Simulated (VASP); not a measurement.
# Nb in VASP: relaxation of the atoms with PBE

Aim: the relaxation of the atoms of Nb with PBE.

Program: VASP 6.6.1. These are calculated values, not measurements. Logs are shortened: lines on timing, memory, paths and dates and some standing lists are left out, and cuts for length are marked.

## (1) The structure

The cell holds a slab with vacuum, 11 atoms: a = 3.310 Å, b = 3.310 Å, c = 31.550 Å, α = 90.00°, β = 90.00°, γ = 90.00°.

The cell was built by a generator and needn't be a form met in nature.

## (2) Relaxation of the atoms, PBE

The input, INCAR:

```
ALGO     = Normal         # electronic algorithm
EDIFF    = 1E-6           # SCF threshold, eV
EDIFFG   = -0.02          # ionic threshold
ENCUT    = 520            # plane-wave cutoff, eV
GGA      = PE             # functional
IBRION   = 2              # ionic algorithm
ISIF     = 2              # what is computed and relaxed
ISMEAR   = 1              # smearing method
LASPH    = True           # aspherical terms in the spheres
LCHARG   = False          # write CHGCAR
LREAL    = False          # projectors in reciprocal space
LWAVE    = False          # write WAVECAR
NCORE    = 4            
NELM     = 100            # most SCF steps
NSW      = 30             # ionic steps
PREC     = Accurate       # precision mode
SIGMA    = 0.1            # smearing width, eV
```

The input, KPOINTS:

```
k-points
0
Gamma
  12 12 1
```

The input, POSCAR:

```
Nb
1.0
    3.3100000000      0.0000000000      0.0000000000
    0.0000000000      3.3100000000      0.0000000000
    0.0000000000      0.0000000000     31.5500000000
Nb
11
Direct
    0.0000000000      0.0000000000      0.2377179100
    0.5000000000      0.5000000000      0.2901743300
    0.0000000000      0.0000000000      0.3426307400
    0.5000000000      0.5000000000      0.3950871600
    0.0000000000      0.0000000000      0.4475435800
    0.5000000000      0.5000000000      0.5000000000
    0.0000000000      0.0000000000      0.5524564200
    0.5000000000      0.5000000000      0.6049128400
    0.0000000000      0.0000000000      0.6573692600
    0.5000000000      0.5000000000      0.7098256700
    0.0000000000      0.0000000000      0.7622820900
```

Potentials or basis: VASP PAW PBE potentials, release 64 (Nb_sv).

Launch:

```sh
cat potpaw_PBE.64/Nb_sv/POTCAR > POTCAR
mpirun -np 8 vasp_std > vasp.out
```

OUTCAR:

```text
EDIFF = 1E-6
   EDIFFG = -0.02
   ENCUT = 520
   GGA = PE
   IBRION = 2
   ISIF = 2
   ISMEAR = 1
   LASPH = True
   LREAL = False
   NELM = 100
   NSW = 30
   PREC = Accurate

 ion  position               nearest neighbor table
   1  0.000  0.000  0.238-   2 2.87   2 2.87   2 2.87   2 2.87
   2  0.500  0.500  0.290-   3 2.87   3 2.87   3 2.87   3 2.87   1 2.87   1 2.87   1 2.87   1 2.87

   3  0.000  0.000  0.343-   2 2.87   2 2.87   2 2.87   2 2.87   4 2.87   4 2.87   4 2.87   4 2.87

   4  0.500  0.500  0.395-   5 2.87   5 2.87   5 2.87   5 2.87   3 2.87   3 2.87   3 2.87   3 2.87
[... 9 lines left out ...]
   9  0.000  0.000  0.657-  10 2.87  10 2.87  10 2.87  10 2.87   8 2.87   8 2.87   8 2.87   8 2.87

  10  0.500  0.500  0.710-   9 2.87   9 2.87   9 2.87   9 2.87  11 2.87  11 2.87  11 2.87  11 2.87

  11  0.000  0.000  0.762-  10 2.87  10 2.87  10 2.87  10 2.87

  LATTYP: Found a simple tetragonal cell.
 ALAT       =     3.3100000000
 C/A-ratio  =     9.5317220544

  Lattice vectors:

 A1 = (   3.3100000000,   0.0000000000,   0.0000000000)
 A2 = (   0.0000000000,   3.3100000000,   0.0000000000)
 A3 = (   0.0000000000,   0.0000000000,  31.5500000000)

Analysis of symmetry for initial positions (statically):
=====================================================================
 Subroutine PRICEL returns:
 Original cell was already a primitive cell.

 Routine SETGRP: Setting up the symmetry group for a
 simple tetragonal supercell.

 Subroutine GETGRP returns: Found 16 space group operations
 (whereof 16 operations were pure point group operations)
 out of a pool of 16 trial point group operations.

The static configuration has the point symmetry D_4h.

Analysis of symmetry for dynamics (positions and initial velocities):
=====================================================================
 Subroutine PRICEL returns:
 Original cell was already a primitive cell.

 Routine SETGRP: Setting up the symmetry group for a
 simple tetragonal supercell.

 Subroutine GETGRP returns: Found 16 space group operations
 (whereof 16 operations were pure point group operations)
 out of a pool of 16 trial point group operations.

The dynamic configuration has the point symmetry D_4h.

 Subroutine INISYM returns: Found 16 space group operations
 (whereof 16 operations are pure point group operations),
 and found     1 'primitive' translations

----------------------------------------------------------------------------------------

                                     Primitive cell

  volume of cell :     345.6650

  direct lattice vectors                    reciprocal lattice vectors
     3.310000000  0.000000000  0.000000000     0.302114804  0.000000000  0.000000000
     0.000000000  3.310000000  0.000000000     0.000000000  0.302114804  0.000000000
     0.000000000  0.000000000 31.550000000     0.000000000  0.000000000  0.031695721

  length of vectors
     3.310000000  3.310000000 31.550000000     0.302114804  0.302114804  0.031695721

  position of ions in fractional coordinates (direct lattice)
     0.000000000  0.000000000  0.237717910
     0.500000000  0.500000000  0.290174330
     0.000000000  0.000000000  0.342630740
     0.500000000  0.500000000  0.395087160
     0.000000000  0.000000000  0.447543580
     0.500000000  0.500000000  0.500000000
     0.000000000  0.000000000  0.552456420
     0.500000000  0.500000000  0.604912840
     0.000000000  0.000000000  0.657369260
     0.500000000  0.500000000  0.709825670
     0.000000000  0.000000000  0.762282090

  ion indices of the primitive-cell ions
   primitive index   ion index
                 1           1
                 2           2
                 3           3
                 4           4
                 5           5
                 6           6
                 7           7
                 8           8
                 9           9
                10          10
                11          11

----------------------------------------------------------------------------------------

 KPOINTS: k-points

Automatic generation of k-mesh.
 Grid dimensions read from file:
 generate k-points for:   12   12    1

 Generating k-lattice:

  Cartesian coordinates                     Fractional coordinates (reciprocal lattice)
     0.025176234  0.000000000  0.000000000     0.083333333  0.000000000  0.000000000
     0.000000000  0.025176234  0.000000000     0.000000000  0.083333333  0.000000000
     0.000000000  0.000000000  0.031695721     0.000000000  0.000000000  1.000000000

  Length of vectors
     0.025176234  0.025176234  0.031695721

  Shift w.r.t. Gamma in fractional coordinates (k-lattice)
     0.000000000  0.000000000  0.000000000

 Subroutine IBZKPT returns following result:
 ===========================================

 Found     28 irreducible k-points:

 Following reciprocal coordinates:
            Coordinates               Weight
  0.000000  0.000000  0.000000      1.000000
  0.083333  0.000000  0.000000      4.000000
  0.166667  0.000000  0.000000      4.000000
  0.250000  0.000000  0.000000      4.000000
  0.333333  0.000000  0.000000      4.000000
  0.416667  0.000000  0.000000      4.000000
[... 16 lines left out ...]
  0.333333  0.333333  0.000000      4.000000
  0.416667  0.333333  0.000000      8.000000
 [... further k-points ...]
   k-points           NKPTS =     28   k-points in BZ     NKDIM =     28   number of bands    NBANDS=     86
   number of dos      NEDOS =    301   number of ions     NIONS =     11
   total plane-waves  NPLWV = 188160
   dimension x,y,z NGX =    28 NGY =   28 NGZ =  240
   dimension x,y,z NGXF=    56 NGYF=   56 NGZF=  480
   ions per type =              11
   NGX,Y,Z   is equivalent  to a cutoff of  14.06, 14.06, 12.65 a.u.
   NGXF,Y,Z  is equivalent  to a cutoff of  28.13, 28.13, 25.29 a.u.
 SYSTEM =  unknown system
   PREC   = accura    normal or accurate (medium, high low for compatibility)
   ISTART =      0    job   : 0-new  1-cont  2-samecut
   ICHARG =      2    charge: 1-file 2-atom 10-const
   ISPIN  =      1    spin polarized calculation?
   LNONCOLLINEAR =      F non collinear calculations
   LSORBIT =      F    spin-orbit coupling
   LASPH  =      T    aspherical Exc in radial PAW
   ENCUT  =  520.0 eV  38.22 Ry    6.18 a.u.   6.15  6.15 58.66*2*pi/ulx,y,z
   NELM   =    100;   NELMIN=  2; NELMDL= -5     # of ELM steps
   EDIFF  = 0.1E-05   stopping-criterion for ELM
   LREAL  =      F    real-space projection
   EDIFFG = -.2E-01   stopping-criterion for IOM
   NSW    =     30    number of steps for IOM
   IBRION =      2    ionic relax: 0-MD 1-quasi-New 2-CG
   NFREE  =      1    steps in history (QN), initial steepest desc. (CG)
   ISIF   =      2    stress and relaxation
   ISYM   =      2    0-nonsym 1-usesym 2-fastsym
   POTIM  = 0.5000    time-step for ionic-motion
   TEBEG  =    0.0;   TEEND  =   0.0 temperature during run
   PSTRESS=    0.0 pullay stress
   NELECT =     143.0000    total number of electrons
   NUPDOWN=      -1.0000    fix difference up-down
   EMIN   =  10.00;   EMAX   =-10.00  energy-range for DOS
   EFERMI =   0.00;   METHOD = LEGACY
   ISMEAR =     1;   SIGMA  =   0.10  broadening in eV -4-tet -1-fermi 0-gaus
   EFERMI_NEDOS =   21; number of points for ismear=-14 and -15
   IALGO  =     38    algorithm
   IMIX   =      4    mixing-type and parameters
     AMIX     =   0.40;   BMIX     =  1.00
     AMIX_MAG =   1.60;   BMIX_MAG =  1.00
  volume/ion in A,a.u.               =      31.42       212.06
  Fermi-wavevector in a.u.,A,eV,Ry     =   1.219837  2.305157 20.245493  1.488002
  Thomas-Fermi vector in A             =   2.355075
   LORBIT       =      0    0 simple, 1 ext, 2 COOP (PROOUT), +10 PAW based schemes
   GGA     = PE    functional components
   LHFCALC =     F    Hartree Fock is set to
   AEXX    =    0.0000 exact exchange contribution
   IVDW    =     0    specifies the selected vdW correction
   LEPSILON=     F    determine dielectric tensor
   LRPA    =     F    only Hartree local field effects (RPA)
 conjugate gradient relaxation of ions
 non-spin polarized calculation
 Methfessel and Paxton  Order N= 1 SIGMA  =   0.10
  energy-cutoff  :      520.00
  volume of cell :      345.66
 maximum number of plane-waves:      9408
 NGX is ok and might be reduce to    28
   NGX = 13   NGY = 13   NGZ =117

--------------------------------------- Ionic step        1  -------------------------------------------

 number of electron     143.0000006 magnetization

 Free energy of the ion-electron system (eV)
  ---------------------------------------------------
  ext. energy  EPLUGINS =         0.00000000
  ---------------------------------------------------
  free energy    TOTEN  =      -108.91692842 eV

  energy without entropy =     -108.91022984  energy(sigma->0) =     -108.91469556

------------------------ aborting loop because EDIFF is reached ----------------------------------------

  FORCE on cell =-STRESS in cart. coord.  units (eV):
  Direction    XX          YY          ZZ          XY          YZ          ZX
  --------------------------------------------------------------------------------------
  -------------------------------------------------------------------------------------
  Total       -5.9404971     -5.9404971     -4.8976268      0.0000000      0.0000000     -0.0000000
  in kB      -27.5345524    -27.5345524    -22.7007873      0.0000000      0.0000000     -0.0000000
  external PRESSURE =     -25.9232974 kB  Pullay stress =       0.0000000 kB
[... 116 lines left out ...]
  FREE ENERGIE OF THE ION-ELECTRON SYSTEM (eV)
  ---------------------------------------------------
  free  energy   TOTEN  =      -109.2021888439 eV

  energy  without entropy=     -109.1984556867  energy(sigma->0) =     -109.20094446

[... ionic steps 4 to 13 ...]

--------------------------------------- Ionic step       14  -------------------------------------------

 number of electron     143.0000006 magnetization

------------------------ aborting loop because EDIFF is reached ----------------------------------------
[... 85 lines left out ...]
--------------------------------------- Ionic step       16  -------------------------------------------

 number of electron     143.0000008 magnetization

 Free energy of the ion-electron system (eV)
  ---------------------------------------------------
  ext. energy  EPLUGINS =         0.00000000
  ---------------------------------------------------
  free energy    TOTEN  =      -109.23634854 eV

  energy without entropy =     -109.23274412  energy(sigma->0) =     -109.23514707

 E-fermi :   5.0195     XC(G=0):  -7.8417

 val. band max:        5.0129641542   @ k =   0.0833   0.0833   0.0000
 cond. band min:       5.0244492419   @ k =   0.0833   0.0000   0.0000
 fundamental gap:      0.0114850876
 Fermi energy:         5.0194703161

 k-point     1 :       0.0000    0.0000    0.0000
  band No.  band energies     occupation
      1     -49.8774      2.00000
      2     -49.8774      2.00000
      3     -49.3806      2.00000
      4     -49.3764      2.00000
      5     -49.2843      2.00000
      6     -49.1955      2.00000
[... 2053 lines left out ...]
     82       7.5428      0.00000
     83       7.9455      0.00000

 [... further k-points ...]

 [bands above 83 left out]

------------------------ aborting loop because EDIFF is reached ----------------------------------------

  FORCE on cell =-STRESS in cart. coord.  units (eV):
  Direction    XX          YY          ZZ          XY          YZ          ZX
  --------------------------------------------------------------------------------------
  -------------------------------------------------------------------------------------
  Total       -0.9821995     -0.9821995     -0.0070479      0.0000000      0.0000000      0.0000000
  in kB       -4.5525523     -4.5525523     -0.0326672      0.0000000      0.0000000      0.0000000
  external PRESSURE =      -3.0459240 kB  Pullay stress =       0.0000000 kB
[... 26 lines left out ...]
  FREE ENERGIE OF THE ION-ELECTRON SYSTEM (eV)
  ---------------------------------------------------
  free  energy   TOTEN  =      -109.2363485437 eV

  energy  without entropy=     -109.2327441187  energy(sigma->0) =     -109.23514707

 reached required accuracy - stopping structural energy minimisation
```

It took 43 min on 8 MPI ranks of Intel Xeon Platinum 8559C (Emerald Rapids), shared host; peak memory 0.2 GiB.

What came out:

- Free energy: -109.2363 eV
- Energy gained by relaxing: 29.0 meV/atom
- Ionic steps: 16
- Largest force after relaxing: 0.008 eV/Å
- Band gap on the k mesh: none (metal or under the smearing width)

Forces in eV/Å, atoms in the order of the input:
```
Nb   0.000  0.000 -0.008
Nb   0.000  0.000  0.000
Nb   0.000  0.000 -0.002
Nb   0.000  0.000  0.006
Nb   0.000  0.000  0.003
Nb   0.000  0.000  0.000
Nb   0.000  0.000 -0.003
Nb   0.000  0.000 -0.006
Nb   0.000  0.000  0.002
Nb   0.000  0.000  0.000
Nb   0.000  0.000  0.008
```

The path:
| step | energy change (eV) | largest force (eV/Å) | pressure (GPa) |
| --- | --- | --- | --- |
| 1 | 0.0000 | 1.2094 | -2.59 |
| 2 | -0.2088 | 0.7748 | -2.02 |
| 3 | -0.2853 | 0.2678 | -1.31 |
| 4 | -0.3031 | 0.1642 | -1.14 |
| 5 | -0.3100 | 0.1362 | -0.94 |
| 6 | -0.3130 | 0.0709 | -0.90 |
| 7 | -0.3137 | 0.0518 | -0.87 |
| 8 | -0.3146 | 0.0345 | -0.81 |
| 9 | -0.3155 | 0.0690 | -0.73 |
| 10 | -0.3160 | 0.1389 | -0.56 |
| 11 | -0.3162 | 0.1332 | -0.55 |
| 12 | -0.3170 | 0.1206 | -0.50 |
| 13 | -0.3182 | 0.0970 | -0.41 |
| 14 | -0.3190 | 0.0537 | -0.23 |
| 15 | -0.3193 | 0.0277 | -0.27 |
| 16 | -0.3194 | 0.0084 | -0.30 |

Final structure:
```
CELL_PARAMETERS angstrom
3.31000 0.00000 0.00000
0.00000 3.31000 0.00000
0.00000 0.00000 31.55000
ATOMIC_POSITIONS crystal
Nb 0.00000 0.00000 0.24428
Nb 0.50000 0.50000 0.28985
Nb 0.00000 0.00000 0.34200
Nb 0.50000 0.50000 0.39627
Nb 0.00000 0.00000 0.44695
Nb 0.50000 0.50000 0.50000
Nb 0.00000 0.00000 0.55305
Nb 0.50000 0.50000 0.60373
Nb 0.00000 0.00000 0.65800
Nb 0.50000 0.50000 0.71015
Nb 0.00000 0.00000 0.75572
```
